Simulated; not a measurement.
# CaZrN: rattling a relaxed structure

The cell was found from a structure generator's guess, not taken from experiment.

Level of theory: DFT PBE, scalar-relativistic, plane waves, PAW. Cutoff 420 eV; k points 12×12×4 on the computed 6-atom cell (Γ-centred); Gaussian smearing, width 0.10 eV; no spin polarisation.

The cell below (6 atoms, space group P6_3mc (No. 186)) is relaxed within its symmetry.

```
Ca Zr N
1.0
     3.38890    0.00000    0.00000
    -1.69445    2.93487    0.00000
     0.00000    0.00000   11.48016
Ca Zr N
2 2 2
Direct
  0.00000 0.00000 0.05450
  0.00000 0.00000 0.55450
  0.33333 0.66667 0.78524
  0.66667 0.33333 0.28524
  0.33333 0.66667 0.19716
  0.66667 0.33333 0.69716
```

For the test a repeat of it with 12 atoms (edges 3.39, 5.87, 11.48 Å) was strained at random (σ = 1.5 % a component), the atoms were moved at random (σ = 0.10 Å), and all was relaxed again on a coarse 6×4×2 mesh (in the run’s order of axes) with 0.20 eV smearing, with no symmetry imposed.

Task: Does it come back?

Result: It returns, within 1 meV/atom of the unmoved cell on that mesh and with the same symmetry when read at 0.1 Å (P1 at 0.01 Å, so small strains and shifts remain). So it is stable against the distortions that fit this cell and that this random move excites. Modes that don't fit the cell aren't tested.

Wall times, where recorded: PBE single point (12 atoms), 13 s; PBE cell relaxation (2 runs, 6 to 12 atoms), 42 s to 2 min each. They ran on one thread of Intel Xeon 6975P-C (Granite Rapids). The times give a sense of scale, and aren't a controlled comparison. The hosts were shared, and the program was a development build.
